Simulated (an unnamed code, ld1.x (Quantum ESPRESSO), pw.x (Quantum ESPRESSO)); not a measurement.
Equation-of-state test of one TM potential (protactinium (Pa))

- Element: protactinium (Pa)
- Generator: ld1.x (Quantum ESPRESSO) 7.5
- Type: norm-conserving Troullier–Martins (Kleinman–Bylander form)
- Functional: PBE
- Relativity: scalar-relativistic
- Frozen core: [Rn]
- Valence charge: 5
- Reference configuration: 5f2 6d1 7s2 7p0
- Partial waves: 7s (bound): rc 3.90 bohr; 6d (bound): rc 2.35 bohr; 5f (bound): rc 1.80 bohr; 7p (bound, empty): rc 4.20 bohr
- Local potential: the p channel
- Core correction: Bessel-smoothed model core inside 0.70 bohr

Crystal test: bcc Pa in pw.x 7.5, no spin, 13³ k-points, Fermi–Dirac smearing 0.01 Ry, cutoffs 110/440 Ry. The reference is all-electron LAPW (unnamed code) with the same functional, mesh and smearing; V0 and B0 come from Birch–Murnaghan fits to the pressures at five volumes. Errors are pseudo minus all-electron; Δ is the rms difference of the E(V) curves that follow from these fits, minima aligned, over ±6 % about the mean V0. Mesh and smearing are coarse, so the numbers serve the comparison and aren't converged zero-temperature values; the lattice is a test structure that the element need not adopt.

| V (Å³/atom) | P all-electron (GPa) | P pseudo (GPa) |
| --- | --- | --- |
| 23.947 | 4.08 | 47.46 |
| 24.577 | 1.51 | 40.90 |
| 25.207 | -0.78 | 35.09 |
| 25.837 | -2.81 | 29.91 |
| 26.467 | -4.60 | 25.30 |

All-electron: a0 = 3.683 Å (V0 = 24.98 Å³/atom), B0 = 88.9 GPa.

Pseudopotential: mean pressure error (GPa): +36.26. The pressure does not cross zero within the volumes sampled, so no fit is given. The largest radius (4.20 bohr) exceeds half the bond length (3.02 bohr), so the spheres overlap, which is one possible source of error among others. This is a poor potential for the solid. The free energy does not fall steadily as the cutoff rises, most likely since the density grid, which shrinks with it, is too coarse for the model core; the lower cutoffs are not converged. Atomic configuration tests: 3 of 7 tests not solved or not reliable. The logarithmic derivative shows an extra or strongly shifted pseudo pole above the reference energy (s near 1.18 Ry).

At the middle volume, how do free energy and pressure move when the wave cutoff is lowered (ecutrho kept at four times it)?

| cutoff (Ry) | shift of F (meV/atom) | shift of P (GPa) |
| --- | --- | --- |
| 50 | +2317.1 | -44.96 |
| 66 | +319.9 | -11.78 |
| 88 | -7.8 | -0.22 |

Input at the middle volume:

```
&control
  calculation='scf', prefix='x', pseudo_dir='./', outdir='./tmp', tstress=.true., disk_io='none'
/
&system
  ibrav=0, nat=1, ntyp=1, ecutwfc=110, ecutrho=440, nbnd=9,
  occupations='smearing', smearing='fd', degauss=0.01
/
&electrons
  conv_thr=1e-09, mixing_beta=0.4, electron_maxstep=70
/
ATOMIC_SPECIES
Pa 1.0 Pa.UPF
CELL_PARAMETERS angstrom
  -1.84708575 1.84708575 1.84708575
  1.84708575 -1.84708575 1.84708575
  1.84708575 1.84708575 -1.84708575
ATOMIC_POSITIONS crystal
Pa 0.0000 0.0000 0.0000
K_POINTS automatic
13 13 13 0 0 0
```

```bash
pw.x < Pa.scf.in > Pa.scf.out
```

Lines of the output:

```
Message from routine setup:
     using ibrav=0 with symmetry is DISCOURAGED, use correct ibrav instead
     lattice parameter (alat)  =       6.0457  a.u.
     unit-cell volume          =     170.1053 (a.u.)^3
     number of electrons       =         5.00
     number of Kohn-Sham states=            9
     kinetic-energy cutoff     =     110.0000  Ry
     charge density cutoff     =     440.0000  Ry
     scf convergence threshold =      1.0E-09
     Exchange-correlation= PBE
     number of k points=    84  Fermi-Dirac smearing, width (Ry)=  0.0100
     iteration #  1     ecut=   110.00 Ry     beta= 0.40
     total energy              =    -106.72862730 Ry
     estimated scf accuracy    <       0.27933411 Ry
     iteration #  2     ecut=   110.00 Ry     beta= 0.40
     total energy              =    -106.76716702 Ry
     estimated scf accuracy    <       0.00531236 Ry
     iteration #  3     ecut=   110.00 Ry     beta= 0.40
     total energy              =    -106.77525376 Ry
     estimated scf accuracy    <       0.00451100 Ry
     iteration #  4     ecut=   110.00 Ry     beta= 0.40
     total energy              =    -106.77562460 Ry
     estimated scf accuracy    <       0.00835336 Ry
     iteration #  5     ecut=   110.00 Ry     beta= 0.40
     total energy              =    -106.77735324 Ry
     estimated scf accuracy    <       0.00000408 Ry
     iteration #  6     ecut=   110.00 Ry     beta= 0.40
     c_bands:  1 eigenvalues not converged
     c_bands:  1 eigenvalues not converged
     c_bands:  4 eigenvalues not converged
     total energy              =    -106.77747543 Ry
     estimated scf accuracy    <       0.00002235 Ry
     iteration #  7     ecut=   110.00 Ry     beta= 0.40
     total energy              =    -106.77760136 Ry
     estimated scf accuracy    <       0.00028640 Ry
     iteration #  8     ecut=   110.00 Ry     beta= 0.40
     total energy              =    -106.77755178 Ry
     estimated scf accuracy    <       0.00040427 Ry
     iteration #  9     ecut=   110.00 Ry     beta= 0.40
     total energy              =    -106.77752385 Ry
     estimated scf accuracy    <       0.00025177 Ry
     iteration # 10     ecut=   110.00 Ry     beta= 0.40
     total energy              =    -106.77751633 Ry
     estimated scf accuracy    <       0.00015562 Ry
     iteration # 11     ecut=   110.00 Ry     beta= 0.40
     total energy              =    -106.77748503 Ry
     estimated scf accuracy    <       0.00012487 Ry
     iteration # 12     ecut=   110.00 Ry     beta= 0.40
     total energy              =    -106.77746802 Ry
     estimated scf accuracy    <       0.00003556 Ry
     iteration # 13     ecut=   110.00 Ry     beta= 0.40
     total energy              =    -106.77747754 Ry
     estimated scf accuracy    <       0.00000530 Ry
     iteration # 14     ecut=   110.00 Ry     beta= 0.40
     total energy              =    -106.77747919 Ry
     estimated scf accuracy    <       0.00000425 Ry
     iteration # 15     ecut=   110.00 Ry     beta= 0.40
     total energy              =    -106.77747998 Ry
     estimated scf accuracy    <       0.00000002 Ry
     iteration # 16     ecut=   110.00 Ry     beta= 0.40
     total energy              =    -106.77748006 Ry
     estimated scf accuracy    <       0.00000001 Ry
     iteration # 17     ecut=   110.00 Ry     beta= 0.40
     the Fermi energy is    11.2891 ev
!    total energy              =    -106.77748006 Ry
     estimated scf accuracy    <          5.2E-10 Ry
     smearing contrib. (-TS)   =      -0.01377214 Ry
     The total energy is F=E-TS. E is the sum of the following terms:
     one-electron contribution =       8.95710067 Ry
     hartree contribution      =       0.17312139 Ry
     xc contribution           =    -102.86124182 Ry
     ewald contribution        =     -13.03268816 Ry
     convergence has been achieved in  17 iterations
          total   stress  (Ry/bohr**3)                   (kbar)     P=      350.92
     Message from routine punch:
     Nothing written, as per user request (disk_io='none')
```

The run at the middle volume (84 k-points, 17 iterations) took about 81 s on one core of a shared host (Neoverse-V1, 32 threads, 247 GiB, load 10).
